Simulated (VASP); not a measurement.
# Ge: thermal conductivity by swapped velocities (Müller-Plathe)

Ge, Fd-3m (no. 227), 448 atoms in the cell. PBE, reverse non-equilibrium molecular dynamics; PAW potentials Ge (PBE set).

Ensemble: NVE with velocity swaps; Target temperature (K): 300; Forces from: machine-learned force field; Force field trained on: 32 atoms, 2x2x2 mesh.

## Input

INCAR.step1:
```
SYSTEM = Ge
ML_LMLFF = .TRUE.
ML_MODE = run
IBRION = 0
ISYM = 0
ML_OUTBLOCK = 10
TEBEG = 300
TEEND = 300
MDALGO = 3
LANGEVIN_GAMMA = 10
ISIF = 2
NSW = 4000
POTIM = 3.0
RANDOM_SEED = 716242 0 0
```

INCAR.step2:
```
SYSTEM = Ge
ML_LMLFF = .TRUE.
ML_MODE = run
IBRION = 0
ISYM = 0
ML_OUTBLOCK = 200
TEBEG = 300
TEEND = 300
MDALGO = 1
ANDERSEN_PROB = 0.0
ISIF = 2
NSW = 120000
POTIM = 3.0
RANDOM_SEED = 716242 0 0
FMP_ACTIVE = .TRUE.
FMP_DIRECTION = 3
FMP_SNUMBER = 12
FMP_SWAPNUM = 1
FMP_PERIOD = 200
```

KPOINTS:
```
k-points
0
Gamma
  1 1 1
```

POSCAR.step1:
```
Ge
1.0
   11.3156400000      0.0000000000      0.0000000000
    0.0000000000     11.3156400000      0.0000000000
    0.0000000000      0.0000000000     79.2094800000
Ge
448
Direct
    0.1250000000      0.1250000000      0.0178571429
    0.1250000000      0.1250000000      0.0892857143
    0.1250000000      0.1250000000      0.1607142857
    0.1250000000      0.1250000000      0.2321428571
    0.1250000000      0.1250000000      0.3035714286
    0.1250000000      0.1250000000      0.3750000000
    0.1250000000      0.1250000000      0.4464285714
    0.1250000000      0.1250000000      0.5178571429
    0.1250000000      0.1250000000      0.5892857143
    0.1250000000      0.1250000000      0.6607142857
    0.1250000000      0.1250000000      0.7321428571
    0.1250000000      0.1250000000      0.8035714286
    0.1250000000      0.1250000000      0.8750000000
    0.1250000000      0.1250000000      0.9464285714
    0.1250000000      0.6250000000      0.0178571429
    0.1250000000      0.6250000000      0.0892857143
    0.1250000000      0.6250000000      0.1607142857
    0.1250000000      0.6250000000      0.2321428571
    0.1250000000      0.6250000000      0.3035714286
    0.1250000000      0.6250000000      0.3750000000
    0.1250000000      0.6250000000      0.4464285714
    0.1250000000      0.6250000000      0.5178571429
    0.1250000000      0.6250000000      0.5892857143
    0.1250000000      0.6250000000      0.6607142857
    0.1250000000      0.6250000000      0.7321428571
    0.1250000000      0.6250000000      0.8035714286
    0.1250000000      0.6250000000      0.8750000000
    0.1250000000      0.6250000000      0.9464285714
    0.6250000000      0.1250000000      0.0178571429
    0.6250000000      0.1250000000      0.0892857143
    0.6250000000      0.1250000000      0.1607142857
    0.6250000000      0.1250000000      0.2321428571
    0.6250000000      0.1250000000      0.3035714286
    0.6250000000      0.1250000000      0.3750000000
    0.6250000000      0.1250000000      0.4464285714
    0.6250000000      0.1250000000      0.5178571429
    0.6250000000      0.1250000000      0.5892857143
    0.6250000000      0.1250000000      0.6607142857
    0.6250000000      0.1250000000      0.7321428571
    0.6250000000      0.1250000000      0.8035714286
    0.6250000000      0.1250000000      0.8750000000
    0.6250000000      0.1250000000      0.9464285714
    0.6250000000      0.6250000000      0.0178571429
    0.6250000000      0.6250000000      0.0892857143
    0.6250000000      0.6250000000      0.1607142857
    0.6250000000      0.6250000000      0.2321428571
    0.6250000000      0.6250000000      0.3035714286
    0.6250000000      0.6250000000      0.3750000000
    0.6250000000      0.6250000000      0.4464285714
    0.6250000000      0.6250000000      0.5178571429
    0.6250000000      0.6250000000      0.5892857143
    0.6250000000      0.6250000000      0.6607142857
    0.6250000000      0.6250000000      0.7321428571
    0.6250000000      0.6250000000      0.8035714286
    0.6250000000      0.6250000000      0.8750000000
    0.6250000000      0.6250000000      0.9464285714
    0.2500000000      0.0000000000      0.0357142857
    0.2500000000      0.0000000000      0.1071428571
    0.2500000000      0.0000000000      0.1785714286
    0.2500000000      0.0000000000      0.2500000000
    0.2500000000      0.0000000000      0.3214285714
    0.2500000000      0.0000000000      0.3928571429
    0.2500000000      0.0000000000      0.4642857143
    0.2500000000      0.0000000000      0.5357142857
    0.2500000000      0.0000000000      0.6071428571
    0.2500000000      0.0000000000      0.6785714286
    0.2500000000      0.0000000000      0.7500000000
    0.2500000000      0.0000000000      0.8214285714
    0.2500000000      0.0000000000      0.8928571429
[... 327 lines left out ...]
    0.0000000000      0.2500000000      0.3214285714
    0.0000000000      0.2500000000      0.3928571429
    0.0000000000      0.2500000000      0.4642857143
    0.0000000000      0.2500000000      0.5357142857
    0.0000000000      0.2500000000      0.6071428571
    0.0000000000      0.2500000000      0.6785714286
    0.0000000000      0.2500000000      0.7500000000
    0.0000000000      0.2500000000      0.8214285714
    0.0000000000      0.2500000000      0.8928571429
    0.0000000000      0.2500000000      0.9642857143
    0.0000000000      0.7500000000      0.0357142857
    0.0000000000      0.7500000000      0.1071428571
    0.0000000000      0.7500000000      0.1785714286
    0.0000000000      0.7500000000      0.2500000000
    0.0000000000      0.7500000000      0.3214285714
    0.0000000000      0.7500000000      0.3928571429
    0.0000000000      0.7500000000      0.4642857143
    0.0000000000      0.7500000000      0.5357142857
    0.0000000000      0.7500000000      0.6071428571
    0.0000000000      0.7500000000      0.6785714286
    0.0000000000      0.7500000000      0.7500000000
    0.0000000000      0.7500000000      0.8214285714
    0.0000000000      0.7500000000      0.8928571429
    0.0000000000      0.7500000000      0.9642857143
    0.5000000000      0.2500000000      0.0357142857
    0.5000000000      0.2500000000      0.1071428571
    0.5000000000      0.2500000000      0.1785714286
    0.5000000000      0.2500000000      0.2500000000
    0.5000000000      0.2500000000      0.3214285714
    0.5000000000      0.2500000000      0.3928571429
    0.5000000000      0.2500000000      0.4642857143
    0.5000000000      0.2500000000      0.5357142857
    0.5000000000      0.2500000000      0.6071428571
    0.5000000000      0.2500000000      0.6785714286
    0.5000000000      0.2500000000      0.7500000000
    0.5000000000      0.2500000000      0.8214285714
    0.5000000000      0.2500000000      0.8928571429
    0.5000000000      0.2500000000      0.9642857143
    0.5000000000      0.7500000000      0.0357142857
    0.5000000000      0.7500000000      0.1071428571
    0.5000000000      0.7500000000      0.1785714286
    0.5000000000      0.7500000000      0.2500000000
    0.5000000000      0.7500000000      0.3214285714
    0.5000000000      0.7500000000      0.3928571429
    0.5000000000      0.7500000000      0.4642857143
    0.5000000000      0.7500000000      0.5357142857
    0.5000000000      0.7500000000      0.6071428571
    0.5000000000      0.7500000000      0.6785714286
    0.5000000000      0.7500000000      0.7500000000
    0.5000000000      0.7500000000      0.8214285714
    0.5000000000      0.7500000000      0.8928571429
    0.5000000000      0.7500000000      0.9642857143
```

Commands (each step's output is kept before the next begins):
```
cat potpaw_PBE.64/Ge/POTCAR > POTCAR
cp ../ML_FF ML_FF
cp INCAR.step1 INCAR
cp POSCAR.step1 POSCAR
mpirun -np 8 vasp_std > vasp.out
cp CONTCAR POSCAR
cp ../ML_FF ML_FF
cp INCAR.step2 INCAR
mpirun -np 8 vasp_std > vasp.out
```

## Result

- Thermal conductivity (W/(m K)): 1.59
- Temperature gradient (K/Å): 0.82
- Heat flux (W/m²): 1.31e10
- Energy moved per swap (eV): 0.126
- Length of the cell (Å): 79.2
- Mean temperature (K): 309

Temperature along the cell:

| Slab | Temperature (K) | Atoms |
|---|---|---|
| 1 | 286 | 35.6 |
| 2 | 302 | 40.0 |
| 3 | 301 | 36.4 |
| 4 | 300 | 35.6 |
| 5 | 314 | 40.0 |
| 6 | 324 | 36.2 |
| 7 | 336 | 35.8 |
| 8 | 319 | 40.0 |
| 9 | 310 | 36.3 |
| 10 | 302 | 35.7 |
| 11 | 305 | 40.0 |
| 12 | 295 | 36.4 |

REPORT:
```
MDALGO =   1
         ANDERSEN_PROB =  0.00000000
           FMP_SNUMBER =   12
         FMP_DIRECTION =  3
            FMP_PERIOD =     200
           FMP_SWAPNUM =     1
            FMP_ACTIVE =  T
               SCALING =       0
                 CNEXP =     9.000   14.000
           RANDOM_SEED =            716242                0                0

   original number of atomic DOF:       1341
   number of independent constraints:      0
   number of active DOF:                1341

========================================
         MD step No.     200
========================================

  >Mueller_Plathe_Method
   tat>        1       1   971.287
   tat>        2       2   110.032
   tat>        3       2    16.118
   tat>        4       3    86.952
   tat>        5       4   139.359
   tat>        6       5   248.503
   tat>        7       6   377.938
   tat>        8       7    73.215
   tat>        9       8    12.998
   tat>       10       8   263.534
   tat>       11       9   124.964
   tat>       12      10   342.417
   tat>       13      11   149.741
   tat>       14      12   792.942
   tat>       15       1   239.954
   tat>       16       2   196.937
[... left out ...]
   tat>       44       2   155.999
   tat>       45       2   119.620
   tat>       46       3   349.163
   tat>       47       4   886.876
   tat>       48       5   127.202
   tat>       49       6   152.863
   tat>       50       7   164.283
   tat>       51       8  1588.538
   tat>       52       8   636.936
   tat>       53       9    57.433
   tat>       54      10   163.859
   tat>       55      11   340.612
   tat>       56      12   391.111
   tat>       57       1   646.205
   tat>       58       2     8.187
   tat>       59       3   374.298
   tat>       60       3    88.369
   tat>       61       4    74.089
   tat>       62       5   338.602
   tat>       63       6   878.172
   tat>       64       7   129.501
   tat>       65       8   988.687
   tat>       66       9   503.039
   tat>       67       9   138.784
   tat>       68
```

REPORT.step1:
```
MDALGO =   3
        LANGEVIN_GAMMA =    10.000
               SCALING =       0
                 CNEXP =     9.000   14.000
           RANDOM_SEED =            716242                0                0

   original number of atomic DOF:       1344
   number of independent constraints:      0
   number of active DOF:                1344

  Atomic velocities initialized by STEP_tb

========================================
         MD step No.      10
========================================

  >Energies
                    E_tot             E_pot             E_kin               EPS                ES
   e_b>   -0.19934675E+04   -0.20022015E+04    0.87339759E+01    0.00000000E+00    0.00000000E+00

  >Temperature
               T_sim     T_inst
   tmprt>    300.000    150.823

           RANDOM_SEED =            716242            29568                0

[... steps left out ...]

========================================
         MD step No.    4000
========================================

  >Energies
                    E_tot             E_pot             E_kin               EPS                ES
   e_b>   -0.19768630E+04   -0.19939222E+04    0.17059181E+02    0.00000000E+00    0.00000000E+00

  >Temperature
               T_sim     T_inst
   tmprt>    300.000    294.587

           RANDOM_SEED =            716242           754688               10
```

OSZICAR:
```
200 T=   300. E= -.19766127E+04 F= -.19939664E+04 E0= -.19939664E+04  EK= 0.17354E+02 SP= 0.00E+00 SK= 0.00E+00
    400 T=   313. E= -.19766247E+04 F= -.19947008E+04 E0= -.19947008E+04  EK= 0.18076E+02 SP= 0.00E+00 SK= 0.00E+00
    600 T=   306. E= -.19766063E+04 F= -.19942759E+04 E0= -.19942759E+04  EK= 0.17670E+02 SP= 0.00E+00 SK= 0.00E+00
    800 T=   302. E= -.19766166E+04 F= -.19940708E+04 E0= -.19940708E+04  EK= 0.17454E+02 SP= 0.00E+00 SK= 0.00E+00
   1000 T=   302. E= -.19766154E+04 F= -.19940722E+04 E0= -.19940722E+04  EK= 0.17457E+02 SP= 0.00E+00 SK= 0.00E+00
   1200 T=   307. E= -.19766178E+04 F= -.19943568E+04 E0= -.19943568E+04  EK= 0.17739E+02 SP= 0.00E+00 SK= 0.00E+00
   1400 T=   321. E= -.19766248E+04 F= -.19951474E+04 E0= -.19951474E+04  EK= 0.18523E+02 SP= 0.00E+00 SK= 0.00E+00
   1600 T=   325. E= -.19766240E+04 F= -.19953876E+04 E0= -.19953876E+04  EK= 0.18764E+02 SP= 0.00E+00 SK= 0.00E+00
   1800 T=   322. E= -.19766266E+04 F= -.19952468E+04 E0= -.19952468E+04  EK= 0.18620E+02 SP= 0.00E+00 SK= 0.00E+00
   2000 T=   317. E= -.19766285E+04 F= -.19949448E+04 E0= -.19949448E+04  EK= 0.18316E+02 SP= 0.00E+00 SK= 0.00E+00
[... left out ...]
 101600 T=   305. E= -.19765908E+04 F= -.19942121E+04 E0= -.19942121E+04  EK= 0.17621E+02 SP= 0.00E+00 SK= 0.00E+00
 104600 T=   305. E= -.19765946E+04 F= -.19942310E+04 E0= -.19942310E+04  EK= 0.17636E+02 SP= 0.00E+00 SK= 0.00E+00
 107800 T=   316. E= -.19766009E+04 F= -.19948617E+04 E0= -.19948617E+04  EK= 0.18261E+02 SP= 0.00E+00 SK= 0.00E+00
 110800 T=   312. E= -.19766001E+04 F= -.19946157E+04 E0= -.19946157E+04  EK= 0.18016E+02 SP= 0.00E+00 SK= 0.00E+00
 113800 T=   306. E= -.19766027E+04 F= -.19942972E+04 E0= -.19942972E+04  EK= 0.17694E+02 SP= 0.00E+00 SK= 0.00E+00
 117000 T=   304. E= -.19766013E+04 F= -.19941935E+04 E0= -.19941935E+04  EK= 0.17592E+02 SP= 0.00E+00 SK= 0.00E+00
 120000 T=   320. E= -.19765978E+04 F= -.19950604E+04 E0= -.19950604E+04  EK= 0.18463E+02 SP= 0.00E+00 SK= 0.00E+00
```

OSZICAR.step1:
```
10 T=   151. E= -.19934675E+04 F= -.20022015E+04 E0= -.20022015E+04  EK= 0.87340E+01 SP= 0.00E+00 SK= 0.00E+00
     20 T=   225. E= -.19898840E+04 F= -.20028951E+04 E0= -.20028951E+04  EK= 0.13011E+02 SP= 0.00E+00 SK= 0.00E+00
     30 T=   206. E= -.19871726E+04 F= -.19990953E+04 E0= -.19990953E+04  EK= 0.11923E+02 SP= 0.00E+00 SK= 0.00E+00
     40 T=   236. E= -.19852022E+04 F= -.19988744E+04 E0= -.19988744E+04  EK= 0.13672E+02 SP= 0.00E+00 SK= 0.00E+00
     50 T=   252. E= -.19825532E+04 F= -.19971202E+04 E0= -.19971202E+04  EK= 0.14567E+02 SP= 0.00E+00 SK= 0.00E+00
     60 T=   262. E= -.19820128E+04 F= -.19971853E+04 E0= -.19971853E+04  EK= 0.15172E+02 SP= 0.00E+00 SK= 0.00E+00
     70 T=   247. E= -.19817667E+04 F= -.19960965E+04 E0= -.19960965E+04  EK= 0.14330E+02 SP= 0.00E+00 SK= 0.00E+00
     80 T=   289. E= -.19805373E+04 F= -.19972656E+04 E0= -.19972656E+04  EK= 0.16728E+02 SP= 0.00E+00 SK= 0.00E+00
     90 T=   269. E= -.19796060E+04 F= -.19952005E+04 E0= -.19952005E+04  EK= 0.15594E+02 SP= 0.00E+00 SK= 0.00E+00
    100 T=   298. E= -.19799257E+04 F= -.19971797E+04 E0= -.19971797E+04  EK= 0.17254E+02 SP= 0.00E+00 SK= 0.00E+00
[... left out ...]
   3390 T=   287. E= -.19788737E+04 F= -.19954816E+04 E0= -.19954816E+04  EK= 0.16608E+02 SP= 0.00E+00 SK= 0.00E+00
   3490 T=   297. E= -.19779129E+04 F= -.19951332E+04 E0= -.19951332E+04  EK= 0.17220E+02 SP= 0.00E+00 SK= 0.00E+00
   3590 T=   300. E= -.19780719E+04 F= -.19954430E+04 E0= -.19954430E+04  EK= 0.17371E+02 SP= 0.00E+00 SK= 0.00E+00
   3690 T=   279. E= -.19806820E+04 F= -.19968459E+04 E0= -.19968459E+04  EK= 0.16164E+02 SP= 0.00E+00 SK= 0.00E+00
   3800 T=   298. E= -.19787778E+04 F= -.19960184E+04 E0= -.19960184E+04  EK= 0.17241E+02 SP= 0.00E+00 SK= 0.00E+00
   3900 T=   288. E= -.19778329E+04 F= -.19945110E+04 E0= -.19945110E+04  EK= 0.16678E+02 SP= 0.00E+00 SK= 0.00E+00
   4000 T=   295. E= -.19768630E+04 F= -.19939222E+04 E0= -.19939222E+04  EK= 0.17059E+02 SP= 0.00E+00 SK= 0.00E+00
```

Limits: the forces come from a machine-learned force field (ML_FF) trained on 32 atoms, 2x2x2 mesh in a run that isn't shown, not from a calculation at each step; phonons with free paths longer than the cell are missing, so the conductivity lies far below the bulk's, by a factor of ten to a hundred and more in good conductors, and single runs scatter by up to a third; cells of several lengths, 1/conductivity against 1/length, lead to the bulk value.

VASP 6.6.1 took 1305 s on 8 cores (Intel Xeon 6975P-C (Granite Rapids)), a shared host.
